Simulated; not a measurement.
# AlP (NiAs type): maximally localised Wannier functions

Where do the localised orbitals of AlP (NiAs type) sit, how far are they spread, and how do the settings change that? Plan: PBE, anion s p, 6×6×2; PBE, cation s and anion p, disentangled, 6×6×4 (level, trial orbitals, Wannier mesh).

Method: plane waves, PAW.

1 further run of the same task is left out (it didn't finish). Runs told in other sessions of the task aren't counted.

### 1 The structure to begin with

Symmetry: P6_3/mmc, No. 194, hexagonal system. The conventional cell has a = 3.599 Å, b = 3.599 Å, c = 5.701 Å, α = 90.00°, β = 90.00°, γ = 120.00°. Around Al (site symmetry -3m) lie 6 P at 2.52 Å and 2 Al at 2.85 Å. Around P (site symmetry -6m2) lie 6 Al at 2.52 Å.

Coordinates:

```
CELL_PARAMETERS angstrom
3.59858 0.00000 0.00000
-1.79929 3.11646 0.00000
0.00000 0.00000 5.70123
ATOMIC_POSITIONS crystal
Al 0.00000 0.00000 0.00000
Al 0.00000 0.00000 0.50000
P 0.33333 0.66667 0.25000
P 0.66667 0.33333 0.75000
```

Cell and atoms come from an earlier r2SCAN relaxation.

### 2 PBE, anion s p, 6×6×2

The input, input.yaml:

```yaml
crystal:
  lattice:
    - [3.5985835822, 0.0, 0.0]
    - [-1.7992917911, 3.1164647999, 0.0]
    - [0.0, 0.0, 5.7012315952]
  atoms:
    - { symbol: Al, position: [0.0, 0.0, 0.0] }
    - { symbol: Al, position: [0.0, 0.0, 0.5] }
    - { symbol: P, position: [0.3333333333, 0.6666666667, 0.25] }
    - { symbol: P, position: [0.6666666667, 0.3333333333, 0.75] }
kpoints:
  mp_grid: { grid: [6, 6, 4] }
  band_path:
    path:
      - [[0.0, 0.0, 0.0], [0.5, 8.392905092003e-17, 1.400362300361e-34], [0.3333333333333, 0.3333333333333, 9.335748669074e-35], [0.0, 0.0, 0.0], [-2.235158260562e-51, 1.117579130281e-51, 0.5], [0.5, 8.392905092003e-17, 0.5], [0.3333333333333, 0.3333333333333, 0.5], [-2.235158260562e-51, 1.117579130281e-51, 0.5]]
      - [[0.5, 8.392905092003e-17, 0.5], [0.5, 8.392905092003e-17, 1.400362300361e-34]]
      - [[0.3333333333333, 0.3333333333333, 0.5], [0.3333333333333, 0.3333333333333, 9.335748669074e-35]]
    npoints: 10
hamiltonian:
  xc: pbe
scf:
  occupations: { method: fermi_dirac, width: 0.02 }
  n_extra_bands: 6
output:
  forces: false
  stress: false
  eigenvalues: true
  wannier:
    kmesh: [6, 6, 2]
    projections: [{ species: P, l: s, shell: 3 }, { species: P, l: p, shell: 3 }]
    minimise: true
    write_hr: true
    conv_tol: 1.0e-08
    max_iter: 3000
```

Command:

```
$ dft run input.yaml --threads 4 --pin off --max-ram 3686MiB --backend cpu --events-out ev --progress --plain --runs-dir out
```

After this run come: PBE, cation s and anion p, disentangled, 6×6×4.

Before running them: what should the planned runs give, taken together? Wanted: total spread, PBE, anion s p, 6×6×2; total spread, PBE, cation s and anion p, disentangled, 6×6×4; centres of the first set.

**Answer**, as computed:

| quantity | value |
| --- | --- |
| total spread, PBE, anion s p, 6×6×2 | 16.36 Å² over 8 functions |
| total spread, PBE, cation s and anion p, disentangled, 6×6×4 | 27.19 Å² over 8 functions |
| centres of the first set | 0.46 to 0.79 Å from the nearest atom |

In words: With PBE, anion s p, 6×6×2 the 8 functions move off the atoms, with a mean spread of 2.04 Å²; 83 % of the total is gauge invariant. The disentangled models miss some band by up to 3.2 eV, which may lie outside their frozen windows.

Of two timed runs behind this (inputs of 4 atoms), the shorter needed 1.3 s of wall time and the longer 4.6 s, on 4 threads of Arm Neoverse V1. The hosts were shared, and the program was a development build.
